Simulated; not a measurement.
# linear In chain: how converged is the conductance?

Aim: which of lead length, box width, cutoff and smearing moves the conductance, and what does each cost?

Calculated with an electronic-structure code; DFT PBE, plane waves, PAW; relaxation of a chain's period, in the first sound run; inputs show where later runs differ.

This is a report of a sequence of runs, with most program output left out.

## 1. Starting point

The cell holds 1 atom: 1 In. Cell: a = 7.500 Å, b = 7.500 Å, c = 2.641 Å, α = 90.0°, β = 90.0°, γ = 90.0°. Vacuum lies along a and b. The structure's axis is c.

## 2. The relaxed wire

Band widths follow the bond lengths, so the chain is relaxed first. The atoms and the third cell vector are free; the box across stays fixed as vacuum. Moments are seeded so that a magnetic state can form if it lies lower. A Fermi-Dirac smearing is set since the result may be a metal. The pressure printed is a third of the stress's trace over the whole box, vacuum included; only the stress along the axis is relaxed.

input.yaml

```yaml
crystal:
  lattice:
    - [7.5, 0.0, 0.0]
    - [0.0, 7.5, 0.0]
    - [0.0, 0.0, 2.6412]
  atoms:
    - { symbol: In, position: [0.5, 0.5, 0.0], spin: 0.5 }
magnetization:
  spin_polarized: true
kpoints:
  mp_grid: { grid: [1, 1, 31] }
scf:
  occupations: { method: fermi_dirac, width: 0.05 }
hamiltonian:
  xc: pbe
relax:
  cell: { fix: [a, b, alpha, beta, gamma] }
  max_steps: 60
```

Started as:

```
> dft run input.yaml --threads 4 --pin off --max-ram 8192MiB --backend cpu --events-out ev --progress --plain --runs-dir out
```

Run time: 5.9 s. Hardware: 4 threads of Intel Xeon Platinum 8488C (Sapphire Rapids), shared host; peak memory 0.48 GiB.

The steps of the relaxation:

```
step  energy less that of the first step (eV)  largest force component (eV/Å)  pressure (GPa)  volume (Å³)
   1                                   0.0000                          0.0000            0.88       148.57
   2                                  -0.0502                          0.0000            0.51       154.36
   3                                  -0.0882                          0.0000            0.23       160.76
   4                                  -0.0895                          0.0000            0.06       163.56
   5                                  -0.0900                          0.0000            0.11       162.69
  6*                                  -0.0905                          0.0000            0.10       162.69
```

Relaxation steps marked * repeat the geometry before them on a plane-wave basis chosen anew for their cell, so energy and pressure can jump there.

```
cell as run  before  after  change
      c (Å)   2.641  2.892  +9.5 %
```

The relaxed structure:

```
In
1.0
     7.50000    0.00000    0.00000
     0.00000    7.50000    0.00000
     0.00000    0.00000    2.89227
In
1
Direct
  0.50000 0.50000 0.00000
```

Numbers from this step:

- energy at zero smearing: -5596.6045 eV
- cell length along the wire: 2.892 Å

The cell's length comes to 2.892 Å with no moment.

## 3. The open system, lattice sites 14, setting base run

This step: DFT PBE, plane waves, PAW; transmission of a junction in a chain.

System of this step: linear In chain, one atom replaced by C. The cell holds 14 atoms: 13 In and 1 C. Cell: a = 7.500 Å, b = 7.500 Å, c = 39.304 Å, α = 90.0°, β = 90.0°, γ = 90.0°. Vacuum lies along a and b. The structure's axis is c.

The base run has 14 atoms, a box of 7.5 Å, 420 eV and a smearing of 0.05 eV. The cell is read as a scatterer between two semi-infinite leads, named by two sites one period apart, and the states in its potential are matched to the leads' at each energy.

input.yaml

```yaml
crystal:
  lattice:
    - [7.5, 0.0, 0.0]
    - [0.0, 7.5, 0.0]
    - [0.0, 0.0, 39.3038105799]
  atoms:
    - { symbol: In, position: [0.5, 0.5, 0.0] }
    - { symbol: In, position: [0.5, 0.5, 0.073587577] }
    - { symbol: In, position: [0.5, 0.5, 0.147175154] }
    - { symbol: In, position: [0.5, 0.5, 0.220762731] }
    - { symbol: In, position: [0.5, 0.5, 0.294350308] }
    - { symbol: In, position: [0.5, 0.5, 0.367937885] }
    - { symbol: In, position: [0.5, 0.5, 0.441525462] }
    - { symbol: C, position: [0.5, 0.5, 0.5] }
    - { symbol: In, position: [0.5, 0.5, 0.558474538] }
    - { symbol: In, position: [0.5, 0.5, 0.632062115] }
    - { symbol: In, position: [0.5, 0.5, 0.705649692] }
    - { symbol: In, position: [0.5, 0.5, 0.779237269] }
    - { symbol: In, position: [0.5, 0.5, 0.852824846] }
    - { symbol: In, position: [0.5, 0.5, 0.926412423] }
kpoints:
  mp_grid: { grid: [1, 1, 4] }
scf:
  occupations: { method: fermi_dirac, width: 0.05 }
hamiltonian:
  xc: pbe
output:
  transmission:
    e_range: [-2, 2]
    de: 0.035
    kmesh: [1, 1]
    reduced_basis: true
    leads: [[13, 0]]
  write_potential: true
  write_density: true
  volumetric_format: npy
```

Elapsed: 49 s, on 4 threads; peak memory 3.8 GiB.

Numbers from this step:

```
energy at zero smearing                                      : -73002.2321 eV
transmission at the energy nearest the Fermi level, one spin : 2.102
channels at the energy nearest the Fermi level, one spin     : 3
step of the lead's Hamiltonian                               : 5.7 meV
conductance of the lead as this run defines it               : 2.999 G₀
conductance of the junction                                  : 2.043 G₀
```

Transmission, one spin against energy, zero at the Fermi level:

```
energy (eV)  transmission, one spin
      -2.00                   0.923
      -1.90                   0.898
      -1.79                   0.610
      -1.69                       0
      -1.58                       0
      -1.48                       0
      -1.37                       0
      -1.23                   0.649
      -1.12                   0.773
      -1.02                   0.804
      -0.92                   0.816
      -0.81                   0.821
      -0.70                   0.823
      -0.60                   0.823
      -0.49                   0.822
      -0.39                   0.820
      -0.28                   0.817
      -0.18                   0.910
      -0.07                    1.99
      -0.01                    2.10
       0.07                    1.96
       0.17                    1.70
       0.28                    1.53
       0.38                    1.44
       0.48                    1.40
       0.59                    1.38
       0.69                    1.38
       0.80                    1.38
       0.91                    1.39
       1.01                    1.40
       1.11                    1.42
       1.22                    1.43
       1.36                    1.46
       1.47                    1.48
       1.57                    1.51
       1.68                    1.54
       1.78                    1.57
       1.89                    1.61
       1.99                    1.66
```

Table of open channels of the lead, one spin by energy, zero at the Fermi level:

energy (eV), open channels of the lead, one spin and a bar:
```
   -2.000       1.00 ##########
   -1.895       1.00 ##########
   -1.790       1.00 ##########
   -1.685       0.00 
   -1.615       0.00 
   -1.510       0.00 
   -1.405       0.00 
   -1.300       0.00 
   -1.195       1.00 ##########
   -1.090       1.00 ##########
   -0.985       1.00 ##########
   -0.915       1.00 ##########
   -0.810       1.00 ##########
   -0.705       1.00 ##########
   -0.600       1.00 ##########
   -0.495       1.00 ##########
   -0.390       1.00 ##########
   -0.285       1.00 ##########
   -0.215       1.00 ##########
   -0.110       3.00 ##############################
   -0.005       3.00 ##############################
    0.100       3.00 ##############################
    0.205       3.00 ##############################
    0.310       3.00 ##############################
    0.415       3.00 ##############################
    0.485       3.00 ##############################
    0.590       3.00 ##############################
    0.695       3.00 ##############################
    0.800       3.00 ##############################
    0.905       3.00 ##############################
    1.010       3.00 ##############################
    1.115       3.00 ##############################
    1.185       3.00 ##############################
    1.290       3.00 ##############################
    1.395       3.00 ##############################
    1.500       3.00 ##############################
    1.605       3.00 ##############################
    1.710       3.00 ##############################
    1.815       3.00 ##############################
    1.885       3.00 ##############################
```

By hand: the program gives 2.8147 × 10^14 S/m² over the cell's cross-section of 56.25 Å² = 5.625 × 10^-19 m², so one cell conducts 1.583 × 10^-4 S. Divided by G0 = 2e²/h = 7.748 × 10^-5 S this is 2.04 G0, a resistance of 6.32 kΩ.

The conductance is 2.04 G₀, with 3 channels a spin open in the lead. The lead's Hamiltonian steps by 5.7 meV, which the program lets pass, though it counts in the error estimate.

## 4. Transmission between the leads, lattice sites 8, k-mesh 1×1×6

System of this step: linear In chain, one atom replaced by C. The cell holds 8 atoms: 7 In and 1 C. Its edges and angles: a = 7.500 Å, b = 7.500 Å, c = 21.950 Å, α = 90.0°, β = 90.0°, γ = 90.0°. Vacuum lies along a and b. The structure's axis is c.

From the base run, the number of lead atoms is changed: the potential has to level off between the scatterer and its image for the ends to act as leads. Against the base run, the mesh along the wire has 6 points against 4.

input.yaml

```yaml
crystal:
  lattice:
    - [7.5, 0.0, 0.0]
    - [0.0, 7.5, 0.0]
    - [0.0, 0.0, 21.9501774742]
  atoms:
    - { symbol: In, position: [0.5, 0.5, 0.0] }
    - { symbol: In, position: [0.5, 0.5, 0.131765321] }
    - { symbol: In, position: [0.5, 0.5, 0.263530642] }
    - { symbol: In, position: [0.5, 0.5, 0.395295963] }
    - { symbol: C, position: [0.5, 0.5, 0.5] }
    - { symbol: In, position: [0.5, 0.5, 0.604704037] }
    - { symbol: In, position: [0.5, 0.5, 0.736469358] }
    - { symbol: In, position: [0.5, 0.5, 0.868234679] }
kpoints:
  mp_grid: { grid: [1, 1, 6] }
scf:
  occupations: { method: fermi_dirac, width: 0.05 }
hamiltonian:
  xc: pbe
output:
  transmission:
    e_range: [-2, 2]
    de: 0.035
    kmesh: [1, 1]
    reduced_basis: true
    leads: [[7, 0]]
  write_potential: true
  write_density: true
  volumetric_format: npy
```

Elapsed: 36 s, on 4 threads; peak memory 1.9 GiB; 2.1 min of CPU time.

The run finished; it serves as a test, and its numbers are not taken as the result.

## 5. The open system, lattice sites 10, k-mesh 1×1×5

System of this step: linear In chain, one atom replaced by C. The cell holds 10 atoms: 9 In and 1 C. Cell: a = 7.500 Å, b = 7.500 Å, c = 27.735 Å, α = 90.0°, β = 90.0°, γ = 90.0°. Vacuum lies along a and b. The structure's axis is c.

From the base run, the number of lead atoms is changed: the potential has to level off between the scatterer and its image for the ends to act as leads. Against the base run, the mesh along the wire has 5 points against 4.

input.yaml

```yaml
crystal:
  lattice:
    - [7.5, 0.0, 0.0]
    - [0.0, 7.5, 0.0]
    - [0.0, 0.0, 27.7347218428]
  atoms:
    - { symbol: In, position: [0.5, 0.5, 0.0] }
    - { symbol: In, position: [0.5, 0.5, 0.104283439] }
    - { symbol: In, position: [0.5, 0.5, 0.208566879] }
    - { symbol: In, position: [0.5, 0.5, 0.312850318] }
    - { symbol: In, position: [0.5, 0.5, 0.417133758] }
    - { symbol: C, position: [0.5, 0.5, 0.5] }
    - { symbol: In, position: [0.5, 0.5, 0.582866242] }
    - { symbol: In, position: [0.5, 0.5, 0.687149682] }
    - { symbol: In, position: [0.5, 0.5, 0.791433121] }
    - { symbol: In, position: [0.5, 0.5, 0.895716561] }
kpoints:
  mp_grid: { grid: [1, 1, 5] }
scf:
  occupations: { method: fermi_dirac, width: 0.05 }
hamiltonian:
  xc: pbe
output:
  transmission:
    e_range: [-2, 2]
    de: 0.035
    kmesh: [1, 1]
    reduced_basis: true
    leads: [[9, 0]]
  write_potential: true
  write_density: true
  volumetric_format: npy
```

The job ended after 38 s (4 threads; peak memory 2.2 GiB; 2.2 min of CPU time).

The two runs compared:

```
                                                    quantity  unsound run  this run  difference
transmission at the energy nearest the Fermi level, one spin       2.1875    2.0148       0.173
                        step of the lead's Hamiltonian (meV)         65.7       6.8        58.9
         conductance of the lead as this run defines it (G₀)       2.9915    2.9965    -0.00501
                            conductance of the junction (G₀)       2.1462    1.9845       0.162
```

One result that differs is the step of the lead's Hamiltonian, 65.7 meV against 6.8 meV.

The transmission, one spin by energy, zero at the Fermi level:

```
energy (eV)  transmission, one spin
     -2.000                   0.934
     -1.895                   0.920
     -1.790                   0.814
     -1.685                       0
     -1.615                       0
     -1.510                       0
     -1.405                       0
     -1.300                       0
     -1.195                   0.694
     -1.090                   0.778
     -0.985                   0.803
     -0.915                   0.811
     -0.810                   0.816
     -0.705                   0.817
     -0.600                   0.816
     -0.495                   0.814
     -0.390                   0.810
     -0.285                   0.806
     -0.215                   0.804
     -0.110                    2.00
     -0.075                    2.09
     -0.005                    2.01
      0.100                    1.79
      0.205                    1.60
      0.310                    1.49
      0.415                    1.42
      0.485                    1.39
      0.590                    1.37
      0.695                    1.37
      0.800                    1.37
      0.905                    1.38
      1.010                    1.39
      1.115                    1.41
      1.185                    1.42
      1.290                    1.44
      1.395                    1.46
      1.500                    1.48
      1.605                    1.51
      1.710                    1.54
      1.815                    1.58
      1.885                    1.61
```

The conductance is 1.98 G₀, with 3 channels a spin open in the lead. The conductance lies -2.9 % from that of the first transmission run. The lead's Hamiltonian steps by 6.8 meV, which the program lets pass, though it counts in the error estimate.

## 6. The open system, lattice sites 22, k-mesh 1×1×2

System of this step: linear In chain, one atom replaced by C. The cell holds 22 atoms: 21 In and 1 C. Its edges and angles: a = 7.500 Å, b = 7.500 Å, c = 62.442 Å, α = 90.0°, β = 90.0°, γ = 90.0°. Vacuum lies along a and b. The structure's axis is c.

From the base run, the number of lead atoms is changed: the potential has to level off between the scatterer and its image for the ends to act as leads. Against the base run, the mesh along the wire has 2 points against 4.

input.yaml

```yaml
crystal:
  lattice:
    - [7.5, 0.0, 0.0]
    - [0.0, 7.5, 0.0]
    - [0.0, 0.0, 62.4419880542]
  atoms:
    - { symbol: In, position: [0.5, 0.5, 0.0] }
    - { symbol: In, position: [0.5, 0.5, 0.046319348] }
    - { symbol: In, position: [0.5, 0.5, 0.092638696] }
    - { symbol: In, position: [0.5, 0.5, 0.138958044] }
    - { symbol: In, position: [0.5, 0.5, 0.185277393] }
    - { symbol: In, position: [0.5, 0.5, 0.231596741] }
    - { symbol: In, position: [0.5, 0.5, 0.277916089] }
    - { symbol: In, position: [0.5, 0.5, 0.324235437] }
    - { symbol: In, position: [0.5, 0.5, 0.370554785] }
    - { symbol: In, position: [0.5, 0.5, 0.416874133] }
    - { symbol: In, position: [0.5, 0.5, 0.463193482] }
    - { symbol: C, position: [0.5, 0.5, 0.5] }
    - { symbol: In, position: [0.5, 0.5, 0.536806518] }
    - { symbol: In, position: [0.5, 0.5, 0.583125867] }
    - { symbol: In, position: [0.5, 0.5, 0.629445215] }
    - { symbol: In, position: [0.5, 0.5, 0.675764563] }
    - { symbol: In, position: [0.5, 0.5, 0.722083911] }
    - { symbol: In, position: [0.5, 0.5, 0.768403259] }
    - { symbol: In, position: [0.5, 0.5, 0.814722607] }
    - { symbol: In, position: [0.5, 0.5, 0.861041956] }
    - { symbol: In, position: [0.5, 0.5, 0.907361304] }
    - { symbol: In, position: [0.5, 0.5, 0.953680652] }
kpoints:
  mp_grid: { grid: [1, 1, 2] }
scf:
  occupations: { method: fermi_dirac, width: 0.05 }
hamiltonian:
  xc: pbe
output:
  transmission:
    e_range: [-2, 2]
    de: 0.035
    kmesh: [1, 1]
    reduced_basis: true
    leads: [[21, 0]]
  write_potential: true
  write_density: true
  volumetric_format: npy
```

Elapsed: 1.7 min, on 4 threads; peak memory 6.1 GiB; 5.1 min of CPU time.

The transmission, one spin by energy, zero at the Fermi level:

energy (eV), transmission, one spin and a bar:
```
   -2.000       0.92 #############
   -1.895       0.88 #############
   -1.790       0.20 ###
   -1.685       0.00 
   -1.615       0.00 
   -1.510       0.00 
   -1.405       0.00 
   -1.300       0.31 ####
   -1.195       0.77 ###########
   -1.090       0.80 ############
   -0.985       0.81 ############
   -0.915       0.81 ############
   -0.810       0.82 ############
   -0.705       0.82 ############
   -0.600       0.82 ############
   -0.495       0.82 ############
   -0.390       0.82 ############
   -0.285       0.82 ############
   -0.215       0.82 ############
   -0.110       1.78 ##########################
   -0.005       2.07 ##############################
    0.100       1.90 ###########################
    0.205       1.63 ########################
    0.310       1.49 ######################
    0.415       1.42 #####################
    0.485       1.40 ####################
    0.590       1.38 ####################
    0.695       1.38 ####################
    0.800       1.38 ####################
    0.905       1.39 ####################
    1.010       1.40 ####################
    1.115       1.42 #####################
    1.185       1.43 #####################
    1.290       1.45 #####################
    1.395       1.47 #####################
    1.500       1.49 ######################
    1.605       1.52 ######################
    1.710       1.55 ######################
    1.815       1.59 #######################
    1.885       1.61 #######################
```

The conductance is 2.02 G₀, with 3 channels a spin open in the lead. The conductance lies -1.0 % from that of the first transmission run. The lead's Hamiltonian steps by 3.5 meV, which the program lets pass, though it counts in the error estimate.

## 7. The open system, box width 5 Å

System of this step: linear In chain, one atom replaced by C. The cell holds 14 atoms: 13 In and 1 C. Its edges and angles: a = 5.000 Å, b = 5.000 Å, c = 39.304 Å, α = 90.0°, β = 90.0°, γ = 90.0°. The structure's axis is c.

From the base run, the box is changed in width: a narrow box couples the chain to its images, a wide one costs plane waves.

input.yaml

```yaml
crystal:
  lattice:
    - [5.0, 0.0, 0.0]
    - [0.0, 5.0, 0.0]
    - [0.0, 0.0, 39.3038105799]
  atoms:
    - { symbol: In, position: [0.5, 0.5, 0.0] }
    - { symbol: In, position: [0.5, 0.5, 0.073587577] }
    - { symbol: In, position: [0.5, 0.5, 0.147175154] }
    - { symbol: In, position: [0.5, 0.5, 0.220762731] }
    - { symbol: In, position: [0.5, 0.5, 0.294350308] }
    - { symbol: In, position: [0.5, 0.5, 0.367937885] }
    - { symbol: In, position: [0.5, 0.5, 0.441525462] }
    - { symbol: C, position: [0.5, 0.5, 0.5] }
    - { symbol: In, position: [0.5, 0.5, 0.558474538] }
    - { symbol: In, position: [0.5, 0.5, 0.632062115] }
    - { symbol: In, position: [0.5, 0.5, 0.705649692] }
    - { symbol: In, position: [0.5, 0.5, 0.779237269] }
    - { symbol: In, position: [0.5, 0.5, 0.852824846] }
    - { symbol: In, position: [0.5, 0.5, 0.926412423] }
kpoints:
  mp_grid: { grid: [1, 1, 4] }
scf:
  occupations: { method: fermi_dirac, width: 0.05 }
hamiltonian:
  xc: pbe
output:
  transmission:
    e_range: [-2, 2]
    de: 0.035
    kmesh: [1, 1]
    reduced_basis: true
    leads: [[13, 0]]
  write_potential: true
  write_density: true
  volumetric_format: npy
```

Wall time 25 s (4 threads); peak memory 1.8 GiB.

The run finished; it serves as a test, and its numbers are not taken as the result.

Side by side:

```
                                                    quantity   this run  sound run  difference
                                energy at zero smearing (eV)  -73001.84  -73002.23       0.388
transmission at the energy nearest the Fermi level, one spin     2.1188     2.1017      0.0171
                        step of the lead's Hamiltonian (meV)         14        5.7         8.3
         conductance of the lead as this run defines it (G₀)     2.9843     2.9986     -0.0143
                            conductance of the junction (G₀)     2.0110     2.0434     -0.0324
```

One result that differs is the step of the lead's Hamiltonian, 14 meV against 5.7 meV.

[end of part 1 of 2]

[Logs are printed without paths, hosts, clocks, repeated set-up lines and the standing remarks that a program may print on its own settings, such as how far it seeks lower states.]

[Hosts, paths, dates, database ids (printed as entryN), source tags and the programs' standing remarks are cut or masked in the printed files.]
